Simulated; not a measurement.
Input and command of a calculation (plane waves; scalar-relativistic PAW potentials unless the input names others):

```yaml
crystal:
  lattice:
    - [5.700774704, 0.0, 0.0]
    - [0.0, 5.700774704, 0.0]
    - [0.0, 0.0, 5.700774704]
  atoms:
    - { symbol: Zr, position: [0.0, 0.0, 0.0] }
    - { symbol: Zr, position: [0.5, 0.5, 0.5] }
    - { symbol: Hg, position: [0.0, 0.5, 0.25] }
    - { symbol: Hg, position: [0.0, 0.5, 0.75] }
    - { symbol: Hg, position: [0.25, 0.0, 0.5] }
    - { symbol: Hg, position: [0.75, 0.0, 0.5] }
    - { symbol: Hg, position: [0.5, 0.75, 0.0] }
    - { symbol: Hg, position: [0.5, 0.25, 0.0] }
basis:
  ecutwfc: 420
kpoints:
  mp_grid: { grid: [12, 12, 12] }
hamiltonian:
  xc: pbe
scf:
  occupations: { method: gaussian, width: 0.1 }
output:
  forces: true
  eigenvalues: true
  stress: true
```

```bash
dft run input.yaml --threads 1 --pin off --max-ram 2560MiB --backend cpu --events-out ev --progress --plain --runs-dir out
```

Abridged log:
```
Pseudopotentials: kind: paw
Pseudopotential: Zr, paw, valence charge 12, recommended cutoff 420 eV (normal)
Pseudopotential: Hg, paw, valence charge 20, recommended cutoff 420 eV (normal)
Functional definition: PBE
Crystal: 8 atoms, lattice volume = 185.269 Å³
Basis set: ecut = 420 eV, 3695 PW (Γ), exchange–correlation on 80×80×80 points (8 copies of the dense FFT grid, shifted against one another)
Bands: 87, of which v1, the nominal top of the filled ones, is band 72 counted from 1 (71 counted from 0)
Symmetry: 48 space group operations
Space group: Pm-3n (ITA 223), of the structure as read, at distance tolerance 5.7e-5 Å
k-points: 84 of 1728
Initial density: superposition of atomic densities (neutral atoms: chi_scale 0, normalization atom), corrected by the library's trained network
Initial wavefunctions: pseudopotential atomic-orbital guess
Functional: x = pbe(κ = 0.804, μ = 0.21951497), c = pbe(β = 0.06672455)
SCF iter   1: F=—  HF=-91247.168285 eV  |F-HF|=—  |Δ(HF+E_count)|=         —  Δρ=2.38e-3  dr2=1.20e-2  ethr=1.77e-3  ⟨swp⟩=5.7  Hψ=23873  notcnv=0  defer=101
SCF iter   2: F=—  HF=-91247.171105 eV  |F-HF|=—  |Δ(HF+E_count)|=   2.82e-3  Δρ=1.43e-3  dr2=4.37e-3  ethr=8.33e-6  ⟨swp⟩=2.0  Hψ=11237  notcnv=0  defer=109
SCF iter   3: F=—  HF=-91247.170728 eV  |F-HF|=—  |Δ(HF+E_count)|=   3.77e-4  Δρ=2.15e-4  dr2=8.99e-5  ethr=3.03e-6  ⟨swp⟩=2.0  Hψ=10906  notcnv=0  defer=109
SCF iter   4: F=—  HF=-91247.170738 eV  |F-HF|=—  |Δ(HF+E_count)|=   9.98e-6  Δρ=7.77e-5  dr2=1.52e-5  ethr=6.24e-8  ⟨swp⟩=1.9  Hψ=7260  notcnv=0  defer=109
SCF iter   5: F=—  HF=-91247.170738 eV  |F-HF|=—  |Δ(HF+E_count)|=   4.13e-7  Δρ=1.73e-5  dr2=9.76e-7  ethr=1.05e-8  ⟨swp⟩=2.0  Hψ=10170  notcnv=0  defer=109
SCF iter   6: F=-91247.170737 eV  HF=-91247.170737 eV  |F-HF|=1.18e-8  |Δ(HF+E_count)|=   6.41e-8  Δρ=6.34e-6  dr2=6.09e-8  ethr=6.94e-11  ⟨swp⟩=9.2  Hψ=27709  notcnv=0
SCF 1 converged in 6 iterations: F = -91247.170737 eV  dr2 = 6.09e-8
SCF converged after 6 iterations
Free energy (F): -91247.170737 eV
Harris-Foulkes:  -91247.170737 eV  (|F-HF|=1.18e-8)
Internal energy: -91247.142575 eV  (E = F + TS)
E sigma→0 (E₀):  -91247.156656 eV
Entropy (-TS):   -0.028163 eV (-3.520 meV/atom)
Fermi energy:    15.411434 eV
--- Forces (eV/Å), atoms counted from 1 ---
  atom   1  Zr     0.00000000     0.00000000     0.00000000
  atom   2  Zr     0.00000000     0.00000000     0.00000000
  atom   3  Hg     0.00000000     0.00000000     0.00000000
  atom   4  Hg     0.00000000     0.00000000     0.00000000
  atom   5  Hg     0.00000000     0.00000000     0.00000000
  atom   6  Hg     0.00000000     0.00000000     0.00000000
  atom   7  Hg     0.00000000     0.00000000     0.00000000
  atom   8  Hg     0.00000000     0.00000000     0.00000000
--- Stress (GPa, compression-positive) ---
       -0.023409       0.000000       0.000000
        0.000000      -0.023409       0.000000
        0.000000       0.000000      -0.023409
  P = ⅓ Tr σ = -0.0234 GPa (-0.234 kbar)
```

Apart from outputs, empty bands and the relaxation, which only the reference makes, the input differs from a reference run on usual settings in kpoints.mp_grid.grid: [8, 8, 8] → [12, 12, 12]. The reference, at the same geometry, ended its own course with pressure 0.00 GPa, largest force 0.000 eV/Å, no gap on the mesh. This run converged in 6 SCF iterations with an energy at zero smearing 0.45 meV/atom below the reference's, pressure -0.02 GPa, largest force 0.000 eV/Å, no gap on the mesh.

The run took 77 s on 1 thread of Arm Neoverse V1, with other jobs on the host, peak memory 1 GiB.